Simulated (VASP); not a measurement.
# CdO (Fm-3m) in VASP: settings compared

One crystal, CdO, is run at these levels: LDA, HSE06, PBE0; tasks: single point.

Everything below comes from runs of VASP 6.6.1. Logs are shortened: lines on timing, memory, paths and dates and some standing lists are left out, and cuts for length are marked.

### 1 The crystal as given

It takes space group Fm-3m (No. 225, cubic). Conventional cell: a = 4.211 Å, b = 4.211 Å, c = 4.211 Å, α = 90.00°, β = 90.00°, γ = 90.00°. Around Cd (site symmetry m-3m) lie 6 O at 2.11 Å. Around O (site symmetry m-3m) lie 6 Cd at 2.11 Å.

The cell was built by a generator and isn't the measured one.

### 2 Single point, LDA

INCAR

```
PREC     = Accurate       # precision mode
ENCUT    = 520            # plane-wave cutoff, eV
EDIFF    = 1E-7           # SCF threshold, eV
ISMEAR   = -1             # smearing method
SIGMA    = 0.05           # smearing width, eV
LREAL    = False          # projectors in reciprocal space
LASPH    = True           # aspherical terms in the spheres
NELM     = 60             # most SCF steps
ALGO     = Normal         # electronic algorithm
ISIF     = 2              # what is computed and relaxed
LWAVE    = False          # write WAVECAR
LCHARG   = False          # write CHGCAR
GGA      = CA             # functional
NBANDS   = 16             # bands
```

KPOINTS

```
Automatic mesh
0
Gamma
  12 12 12
```

POSCAR

```
CdO
1.0
    0.0000000000      2.1055000000      2.1055000000
    2.1055000000      0.0000000000      2.1055000000
    2.1055000000      2.1055000000      0.0000000000
Cd O
1 1
Direct
    0.0000000000      0.0000000000      0.0000000000
    0.5000000000      0.5000000000      0.5000000000
```

Potentials or basis: VASP PAW LDA potentials, release 64 (Cd, O).

The run is started by

```console
$ cat potpaw_LDA.64/Cd/POTCAR potpaw_LDA.64/O/POTCAR > POTCAR
$ mpirun -np 1 vasp_std > vasp.out
```

OUTCAR:

```text
PREC = Accurate
   ENCUT = 520
   EDIFF = 1E-7
   ISMEAR = -1
   LREAL = False
   LASPH = True
   NELM = 60
   ISIF = 2
   GGA = CA

 ion  position               nearest neighbor table
   1  0.000  0.000  0.000-   2 2.11   2 2.11   2 2.11   2 2.11   2 2.11   2 2.11
   2  0.500  0.500  0.500-   1 2.11   1 2.11   1 2.11   1 2.11   1 2.11   1 2.11

  LATTYP: Found a face centered cubic cell.
 ALAT       =     4.2110000000

  Lattice vectors:

 A1 = (   0.0000000000,   2.1055000000,   2.1055000000)
 A2 = (   2.1055000000,   0.0000000000,   2.1055000000)
 A3 = (   2.1055000000,   2.1055000000,   0.0000000000)

Analysis of symmetry for initial positions (statically):
=====================================================================
 Subroutine PRICEL returns:
 Original cell was already a primitive cell.

 Routine SETGRP: Setting up the symmetry group for a
 face centered cubic supercell.

 Subroutine GETGRP returns: Found 48 space group operations
 (whereof 48 operations were pure point group operations)
 out of a pool of 48 trial point group operations.

The static configuration has the point symmetry O_h .

Analysis of symmetry for dynamics (positions and initial velocities):
=====================================================================
 Subroutine PRICEL returns:
 Original cell was already a primitive cell.

 Routine SETGRP: Setting up the symmetry group for a
 face centered cubic supercell.

 Subroutine GETGRP returns: Found 48 space group operations
 (whereof 48 operations were pure point group operations)
 out of a pool of 48 trial point group operations.

The dynamic configuration has the point symmetry O_h .

 Subroutine INISYM returns: Found 48 space group operations
 (whereof 48 operations are pure point group operations),
 and found     1 'primitive' translations

----------------------------------------------------------------------------------------

                                     Primitive cell

  volume of cell :      18.6679

  direct lattice vectors                    reciprocal lattice vectors
     0.000000000  2.105500000  2.105500000    -0.237473284  0.237473284  0.237473284
     2.105500000  0.000000000  2.105500000     0.237473284 -0.237473284  0.237473284
     2.105500000  2.105500000  0.000000000     0.237473284  0.237473284 -0.237473284

  length of vectors
     2.977626656  2.977626656  2.977626656     0.411315794  0.411315794  0.411315794

  position of ions in fractional coordinates (direct lattice)
     0.000000000  0.000000000  0.000000000
     0.500000000  0.500000000  0.500000000

  ion indices of the primitive-cell ions
   primitive index   ion index
                 1           1
                 2           2

----------------------------------------------------------------------------------------

 KPOINTS: Automatic mesh

Automatic generation of k-mesh.
 Grid dimensions read from file:
 generate k-points for:   12   12   12

 Generating k-lattice:

  Cartesian coordinates                     Fractional coordinates (reciprocal lattice)
    -0.019789440  0.019789440  0.019789440     0.083333333  0.000000000  0.000000000
     0.019789440 -0.019789440  0.019789440     0.000000000  0.083333333  0.000000000
     0.019789440  0.019789440 -0.019789440     0.000000000  0.000000000  0.083333333

  Length of vectors
     0.034276316  0.034276316  0.034276316

  Shift w.r.t. Gamma in fractional coordinates (k-lattice)
     0.000000000  0.000000000  0.000000000

 Subroutine IBZKPT returns following result:
 ===========================================

 Found     72 irreducible k-points:

 Following reciprocal coordinates:
            Coordinates               Weight
  0.000000  0.000000  0.000000      1.000000
  0.083333  0.000000  0.000000      8.000000
  0.166667  0.000000  0.000000      8.000000
  0.250000  0.000000  0.000000      8.000000
  0.333333  0.000000  0.000000      8.000000
  0.416667  0.000000  0.000000      8.000000
[... 16 lines left out ...]
  0.500000  0.166667  0.000000     24.000000
 -0.416667  0.166667  0.000000     24.000000
 [... further k-points ...]
   k-points           NKPTS =     72   k-points in BZ     NKDIM =     72   number of bands    NBANDS=     16
   number of dos      NEDOS =    301   number of ions     NIONS =      2
   total plane-waves  NPLWV =  13824
   dimension x,y,z NGX =    24 NGY =   24 NGZ =   24
   dimension x,y,z NGXF=    48 NGYF=   48 NGZF=   48
   ions per type =               1   1
   NGX,Y,Z   is equivalent  to a cutoff of  13.40, 13.40, 13.40 a.u.
   NGXF,Y,Z  is equivalent  to a cutoff of  26.80, 26.80, 26.80 a.u.
 SYSTEM =  unknown system
   PREC   = accura    normal or accurate (medium, high low for compatibility)
   ISTART =      0    job   : 0-new  1-cont  2-samecut
   ICHARG =      2    charge: 1-file 2-atom 10-const
   ISPIN  =      1    spin polarized calculation?
   LNONCOLLINEAR =      F non collinear calculations
   LSORBIT =      F    spin-orbit coupling
   LASPH  =      T    aspherical Exc in radial PAW
   ENCUT  =  520.0 eV  38.22 Ry    6.18 a.u.   5.54  5.54  5.54*2*pi/ulx,y,z
   NELM   =     60;   NELMIN=  2; NELMDL= -5     # of ELM steps
   EDIFF  = 0.1E-06   stopping-criterion for ELM
   LREAL  =      F    real-space projection
   EDIFFG = 0.1E-05   stopping-criterion for IOM
   NSW    =      0    number of steps for IOM
   IBRION =     -1    ionic relax: 0-MD 1-quasi-New 2-CG
   NFREE  =      0    steps in history (QN), initial steepest desc. (CG)
   ISIF   =      2    stress and relaxation
   ISYM   =      2    0-nonsym 1-usesym 2-fastsym
   POTIM  = 0.5000    time-step for ionic-motion
   TEBEG  =    0.0;   TEEND  =   0.0 temperature during run
   PSTRESS=    0.0 pullay stress
   NELECT =      18.0000    total number of electrons
   NUPDOWN=      -1.0000    fix difference up-down
   EMIN   =  10.00;   EMAX   =-10.00  energy-range for DOS
   EFERMI =   0.00;   METHOD = LEGACY
   ISMEAR =    -1;   SIGMA  =   0.05  broadening in eV -4-tet -1-fermi 0-gaus
   EFERMI_NEDOS =   21; number of points for ismear=-14 and -15
   IALGO  =     38    algorithm
   IMIX   =      4    mixing-type and parameters
     AMIX     =   0.40;   BMIX     =  1.00
     AMIX_MAG =   1.60;   BMIX_MAG =  1.00
  volume/ion in A,a.u.               =       9.33        62.99
  Fermi-wavevector in a.u.,A,eV,Ry     =   1.617337  3.056323 35.589817  2.615778
  Thomas-Fermi vector in A             =   2.711778
   LORBIT       =      0    0 simple, 1 ext, 2 COOP (PROOUT), +10 PAW based schemes
   GGA     = CA    functional components
   LHFCALC =     F    Hartree Fock is set to
   AEXX    =    0.0000 exact exchange contribution
   IVDW    =     0    specifies the selected vdW correction
   LEPSILON=     F    determine dielectric tensor
   LRPA    =     F    only Hartree local field effects (RPA)
 non-spin polarized calculation
  energy-cutoff  :      520.00
  volume of cell :       18.67
 maximum number of plane-waves:       531
 NGX is ok and might be reduce to    24
   NGX = 11   NGY = 11   NGZ = 11

 number of electron      18.0000010 magnetization

 Free energy of the ion-electron system (eV)
  ---------------------------------------------------
  ext. energy  EPLUGINS =         0.00000000
  ---------------------------------------------------
  free energy    TOTEN  =        -7.79284663 eV

  energy without entropy =       -7.79269240  energy(sigma->0) =       -7.79276951

 E-fermi :   6.1268     XC(G=0): -14.1321

 val. band max:        5.9217779673   @ k =   0.5000   0.0000   0.0000
 cond. band min:       6.1609947348   @ k =   0.0000   0.0000   0.0000
 fundamental gap:      0.2392167676
 Fermi energy:         6.1267732976

 k-point     1 :       0.0000    0.0000    0.0000
  band No.  band energies     occupation
      1     -14.6561      2.00000
      2      -2.1791      2.00000
      3      -2.1791      2.00000
      4      -2.1791      2.00000
      5      -1.5613      2.00000
      6      -1.5613      2.00000
[... 8 lines left out ...]
     15      28.8954      0.00000
     16      28.8954      0.00000

 k-point     2 :       0.0833    0.0000    0.0000
  band No.  band energies     occupation
      1     -14.5572      2.00000
      2      -2.2785      2.00000
      3      -2.1639      2.00000
      4      -2.1639      2.00000
      5      -1.7229      2.00000
      6      -1.7229      2.00000
[... 8 lines left out ...]
     15      28.3321      0.00000
     16      28.3321      0.00000

 k-point     3 :       0.1667    0.0000    0.0000
  band No.  band energies     occupation
      1     -14.2755      2.00000
      2      -2.6289      2.00000
      3      -2.4130      2.00000
      4      -2.4130      2.00000
      5      -1.7738      2.00000
      6      -1.7738      2.00000
[... 8 lines left out ...]
     15      28.0420      0.00000
     16      28.0420      0.00000

 k-point     4 :       0.2500    0.0000    0.0000
  band No.  band energies     occupation
      1     -13.8592      2.00000
      2      -3.2779      2.00000
      3      -2.9104      2.00000
      4      -2.9104      2.00000
      5      -1.5413      2.00000
      6      -1.5413      2.00000
[... 8 lines left out ...]
     15      28.5074      0.00000
     16      28.5074      0.00000

 k-point     5 :       0.3333    0.0000    0.0000
  band No.  band energies     occupation
      1     -13.3944      2.00000
      2      -4.0646      2.00000
      3      -3.3463      2.00000
      4      -3.3463      2.00000
      5      -1.2663      2.00000
      6      -1.2663      2.00000
[... 8 lines left out ...]
     15      29.4625      0.00000
     16      29.4625      0.00000

 k-point     6 :       0.4167    0.0000    0.0000
  band No.  band energies     occupation
      1     -13.0123      2.00000
      2      -4.7008      2.00000
      3      -3.6308      2.00000
      4      -3.6308      2.00000
      5      -1.0522      2.00000
      6      -1.0522      2.00000
[... 8 lines left out ...]
     15      30.7626      0.00000
     16      30.7626      0.00000
[... 267 lines left out ...]
 k-point    21 :       0.3333    0.1667    0.0000
  band No.  band energies     occupation
      1     -13.6028      2.00000
      2      -3.7531      2.00000
      3      -2.9902      2.00000
      4      -2.5218      2.00000
      5      -1.6903      2.00000
      6      -1.1036      2.00000
[... 8 lines left out ...]
     15      29.9147      0.00000
     16      32.4225      0.00000

 k-point    22 :       0.4167    0.1667    0.0000
  band No.  band energies     occupation
      1     -13.2651      2.00000
      2      -4.0631      2.00000
      3      -3.3114      2.00000
      4      -2.9524      2.00000
      5      -1.4327      2.00000
      6      -0.9355      2.00000
[... 8 lines left out ...]
     15      30.3670      0.00000
     16      32.4247      0.00000

 k-point    23 :       0.5000    0.1667    0.0000
  band No.  band energies     occupation
      1     -13.0248      2.00000
      2      -4.3441      2.00000
      3      -3.4394      2.00000
      4      -3.2920      2.00000
      5      -1.1729      2.00000
      6      -0.9040      2.00000
[... 8 lines left out ...]
     15      30.6996      0.00000
     16      31.0900      0.00000

 k-point    24 :      -0.4167    0.1667    0.0000
  band No.  band energies     occupation
      1     -12.9668      2.00000
      2      -4.4659      2.00000
      3      -3.4818      2.00000
      4      -3.3640      2.00000
      5      -1.0264      2.00000
      6      -0.9770      2.00000
[... 8 lines left out ...]
     15      29.2712      0.00000
     16      30.1524      0.00000

 [... further k-points ...]

------------------------ aborting loop because EDIFF is reached ----------------------------------------

  FORCE on cell =-STRESS in cart. coord.  units (eV):
  Direction    XX          YY          ZZ          XY          YZ          ZX
  --------------------------------------------------------------------------------------
  -------------------------------------------------------------------------------------
  Total       11.7516052     11.7516052     11.7516052     -0.0000000     -0.0000000      0.0000000
  in kB     1008.5839278   1008.5839278   1008.5839278     -0.0000000     -0.0000000      0.0000000
  external PRESSURE =    1008.5839278 kB  Pullay stress =       0.0000000 kB

 VOLUME and BASIS-vectors are now :
 -----------------------------------------------------------------------------
  energy-cutoff  :      520.00
  volume of cell :       18.67
      direct lattice vectors                 reciprocal lattice vectors
     0.000000000  2.105500000  2.105500000    -0.237473284  0.237473284  0.237473284
     2.105500000  0.000000000  2.105500000     0.237473284 -0.237473284  0.237473284
     2.105500000  2.105500000  0.000000000     0.237473284  0.237473284 -0.237473284

 POSITION                                       TOTAL-FORCE (eV/Angst)
 -----------------------------------------------------------------------------------
      0.00000      0.00000      0.00000         0.000000      0.000000     -0.000000
      2.10550      2.10550      2.10550        -0.000000     -0.000000      0.000000
 -----------------------------------------------------------------------------------
    total drift:                                0.000000     -0.000000     -0.000000

  FREE ENERGIE OF THE ION-ELECTRON SYSTEM (eV)
  ---------------------------------------------------
  free  energy   TOTEN  =        -7.7928466268 eV

  energy  without entropy=       -7.7926923979  energy(sigma->0) =       -7.79276951
```

Wall time 22 s (1 thread of AMD EPYC 7R13 (Zen 3), shared host); peak memory 0.11 GiB.

What came out:

- Free energy: -7.7928 eV
- Pressure: 100.9 GPa
- Band gap on the k mesh: 0.24 eV, indirect (least direct gap 3.42 eV)

Levels at points of the mesh, in eV from the valence-band top:
```csv
k point,band 5,band 6,band 7,band 8,band 9,band 10,band 11,band 12,band 13,band 14
"(0.00, 0.00, 0.00)",-7.48,-7.48,-3.18,-3.18,-3.18,0.24,14.64,19.15,19.15,19.15
"(0.50, 0.00, 0.00)",-6.89,-6.89,-4.74,0.00,0.00,4.09,9.47,13.06,13.06,21.12
"(0.50, 0.50, 0.00)",-6.57,-6.57,-5.46,-4.59,-4.59,4.97,9.60,12.27,15.97,15.97
```

Caveat: the pressure on the cell as given is tens of GPa. A k mesh can miss the band edges.

### 3 Single point, HSE06

POSCAR is that of step 2.

INCAR.step1

```
PREC     = Accurate       # precision mode
ENCUT    = 520            # plane-wave cutoff, eV
EDIFF    = 1E-5           # SCF threshold, eV
ISMEAR   = -1             # smearing method
SIGMA    = 0.05           # smearing width, eV
LREAL    = False          # projectors in reciprocal space
LASPH    = True           # aspherical terms in the spheres
NELM     = 60             # most SCF steps
ALGO     = Normal         # electronic algorithm
ISIF     = 2              # what is computed and relaxed
LWAVE    = True           # write WAVECAR
LCHARG   = False          # write CHGCAR
NBANDS   = 16             # bands
GGA      = PE             # functional
```

INCAR.step2

```
PREC     = Accurate       # precision mode
ENCUT    = 520            # plane-wave cutoff, eV
EDIFF    = 1E-7           # SCF threshold, eV
ISMEAR   = -1             # smearing method
SIGMA    = 0.05           # smearing width, eV
LREAL    = False          # projectors in reciprocal space
LASPH    = True           # aspherical terms in the spheres
NELM     = 60             # most SCF steps
ALGO     = Normal         # electronic algorithm
ISIF     = 2              # what is computed and relaxed
LWAVE    = False          # write WAVECAR
LCHARG   = False          # write CHGCAR
GGA      = PE             # functional
LHFCALC  = True           # exact exchange
HFSCREEN = 0.2            # screening, 1/A
PRECFOCK = Fast         
NBANDS   = 16             # bands
ISTART   = 1
```

KPOINTS

```
Automatic mesh
0
Gamma
  8 8 8
```

Potentials or basis: VASP PAW PBE potentials, release 64 (Cd, O).

The run is started by

```console
$ cat potpaw_PBE.64/Cd/POTCAR potpaw_PBE.64/O/POTCAR > POTCAR
$ cp INCAR.step1 INCAR
$ mpirun -np 1 vasp_std > vasp.out
$ cp INCAR.step2 INCAR
$ mpirun -np 1 vasp_std > vasp.out
```

Wall time 56 min (1 thread of AMD EPYC 7R13 (Zen 3), shared host); peak memory 0.23 GiB.

Results (log left out):

* Free energy: -8.0593 eV
* Pressure: 113.6 GPa
* Band gap on the k mesh: 1.83 eV, indirect (least direct gap 5.06 eV)

Levels at points of the mesh, in eV from the valence-band top:
| k point | band 6 | band 7 | band 8 | band 9 | band 10 | band 11 | band 12 | band 13 |
| --- | --- | --- | --- | --- | --- | --- | --- | --- |
| (0.00, 0.00, 0.00) | -8.20 | -3.23 | -3.23 | -3.23 | 1.83 | 16.74 | 21.39 | 21.39 |
| (0.50, 0.00, 0.00) | -7.53 | -5.06 | 0.00 | 0.00 | 5.88 | 11.99 | 15.39 | 15.39 |
| (0.50, 0.50, 0.00) | -7.19 | -6.21 | -4.74 | -4.74 | 7.19 | 11.95 | 14.16 | 18.72 |

Caveat: the pressure on the cell as given is tens of GPa; the PAW data sets were made with another functional, which shifts forces and pressure a little.

(Continued in part 2 of 2.)
